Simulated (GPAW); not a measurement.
Runs of GPAW 26.7.0 on CoCl2. It takes space group Fm-3m (No. 225, cubic). Conventional cell: a = 6.124 Å, b = 6.124 Å, c = 6.124 Å, α = 90.00°, β = 90.00°, γ = 90.00°. Co (site symmetry m-3m) is surrounded by 8 Cl at 2.65 Å. Cl (site symmetry -43m) is surrounded by 4 Co at 2.65 Å. The cell comes from a database or a generator and needn't be the stable form of this composition.

```tsv
level	potentials or basis	spin	U	fixed moment (μB)	gap on the mesh (eV)	pressure (GPa)	moment (μB)
LDA+U	the program's PAW data sets (release 1.2.1) made for this functional, pw	collinear, ferromagnetic start	Co d U = 7 eV	-	2.69	-2.5	3.00
LDA+U	the program's PAW data sets (release 1.2.1) made for this functional, pw	collinear, zero start	Co d U = 3 eV	-	(b)	-10.6	0.00
PBEsol+U	PAW data sets generated in the run's folder for this functional, pw	collinear, ferromagnetic start	Co d U = 7 eV	1.0	-	(a)	1.00
PBEsol+U	PAW data sets generated in the run's folder for this functional, pw	collinear, ferromagnetic start	Co d U = 6 eV	2.0	-	-1.3	2.00
LDA+U	the program's PAW data sets (release 1.2.1) made for this functional, pw	collinear, random start	Co d U = 7 eV	-	2.69	-2.5	3.00
```

Alike in all rows: task single point; cell as given; k mesh 5 × 5 × 5; cutoff (eV) 600; smearing gaussian 0.05 eV.

**Question.** Estimate the missing entries.

**Answer.** (a) -3.6; (b) none.

Caveats: a cell with one magnetic atom can't hold antiferromagnetic order, which such compounds often take (some runs); an odd mesh through Γ misses points on the zone boundary, where band edges often lie (some runs); the total moment is fixed, so each spin has its own Fermi level (some runs); the run has no moments, though such compounds are often magnetic (some runs); a magnetic state may lie lower (some runs).

Wall times with 3 atoms in the input: LDA+U single point (3 runs), 19 to 30 s each; PBEsol+U single point (2 runs), 24 to 31 s each. They ran on one thread of Arm Neoverse V2. This isn't a like-for-like benchmark. The hosts were shared with other jobs, which can slow a run.
